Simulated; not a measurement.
RbYGa single point

Input file of the program:

```yaml
crystal:
  lattice:
    - [7.79159229, 0.04131082, 0.04444749]
    - [0.02811128, 5.33004975, -0.02328858]
    - [0.04870985, -0.03750518, 8.56684347]
  atoms:
    - { symbol: Rb, position: [0.572665, 0.253305, 0.162357] }
    - { symbol: Rb, position: [0.940644, 0.754338, 0.647015] }
    - { symbol: Rb, position: [0.070114, 0.246218, 0.323292] }
    - { symbol: Rb, position: [0.443556, 0.788877, 0.854413] }
    - { symbol: "Y", position: [0.201472, 0.243183, 0.946552] }
    - { symbol: "Y", position: [0.313141, 0.781621, 0.460637] }
    - { symbol: "Y", position: [0.677509, 0.268247, 0.541541] }
    - { symbol: "Y", position: [0.782022, 0.754626, 0.038955] }
    - { symbol: Ga, position: [0.584922, 0.227036, 0.833241] }
    - { symbol: Ga, position: [0.886125, 0.787705, 0.302919] }
    - { symbol: Ga, position: [0.129421, 0.199702, 0.650329] }
    - { symbol: Ga, position: [0.37715, 0.718075, 0.173646] }
kpoints:
  mp_grid: { grid: [3, 4, 2], shift: [0.0, 0.5, 0.0] }
magnetization:
  spin_polarized: false
scf:
  occupations: { method: methfessel_paxton, width: 0.023 }
  lower_state_search: "off"
  max_iter: 200
hamiltonian:
  pseudopotentials: { kind: paw }
  xc: r2scan
basis:
  ecutwfc: 500
  fft_grid_basis: typed
output:
  forces: true
  stress: true
  eigenvalues: true
  populations: true
  elf: true
  write_potential: true
  volumetric_format: npy
  dos:
    e_range: [-12, 8]
    de: 0.05
    projected: { site_lists: { Ga: [Ga], Rb: [Rb], "Y": ["Y"] } }
    method: { smearing: { sigma: 0.1, scheme: gaussian } }
checkpoint:
  read: saved_state
```

Run as

```sh
dft run input.yaml --threads 1 --pin off --max-ram 2560MiB --backend cpu --events-out ev --progress --plain --runs-dir out
```

The saved state is an earlier solution for the same cell, perhaps on another mesh. 

Parts of the output:

```
Free energy (F): -43699.8116 eV
Harris-Foulkes:  -43699.8116 eV  (|F-HF|=2.09e-8)
Internal energy: -43699.8119 eV  (E = F + TS)
E sigma→0 (E₀):  -43699.8117 eV
Entropy (-TS):   0.0003 eV (0.028 meV/atom)
Fermi energy:    8.2868 eV
Step filling:    the computed levels leave a gap of 0.0221 eV = 1.0 smearing widths at the electron count; against every level under it full and every level over it empty, smearing changes F+E_penalty+E_count by +0.207 meV and its σ→0 estimate by +0.123 meV
--- Per-component energies (eV) ---
  E_band       = -1045.0892
  E_kinetic    = 2475.6802
  E_local      = -13726.8248  (includes V_loc(G=0)·N_el)
  E_nonlocal   = 2579.7668
  E_hartree    = 5635.8295
  E_xc         = -1428.9694
  E_vxc        = -1742.4295  (∫ρ·V_xc dr)
  E_paw        = -29893.0214  (= ΣΔE_a)
  E_vpaw       = -1997.5604  (= ΣTr[D̂ρ^β])
  E_aug_tail   = -0.0001  (compensation charges beyond the density's cutoff)
  E_vtau       = 94.6186  (kinetic-family band-sum trace: ∫τ·v_τ [+ j·A + Jᵃ·Aᵃ] dr)
  E_ewald      = -9338.4569
  E_core_change = -3.8158  (= ΣΔE_core)
  E_smearing   = 0.0003  (= −TS)
--- Forces (eV/Å), atoms counted from 1 ---
  atom   1  Rb     0.8674    -0.5662     1.9469
  atom   2  Rb    -1.1781    -1.0766     1.5718
  atom   3  Rb     0.6288     1.2469    -1.7105
  atom   4  Rb    -1.3556    -2.2031    -1.9464
  atom   5  Y      0.1131     0.5334     1.5540
  atom   6  Y     -0.2192     0.1366     2.1070
  atom   7  Y      0.4299     0.0639    -1.5190
  atom   8  Y     -0.9151    -0.2452    -3.0635
  atom   9  Ga     0.8425     1.6829    -0.0548
  atom  10  Ga     0.2472    -0.3341     2.6026
  atom  11  Ga     1.1025     0.6369    -0.3574
  atom  12  Ga    -0.5632     0.1246    -1.1309
--- Stress (GPa, compression-positive) ---
        2.9429       1.4553       0.8536
        1.4553       8.7797      -0.3238
        0.8536      -0.3238      17.2363
  P = ⅓ Tr σ = 9.6529 GPa (96.529 kbar)
```

Origin: a known structure type with other elements, at an estimated volume, so it need not be a known compound. Caveats: the k mesh is coarse if the cell is a metal; atoms or cell far from equilibrium.

The run behind this (12 atoms in its input) took 2.6 min on one thread (processor not recorded). The program was a development build.
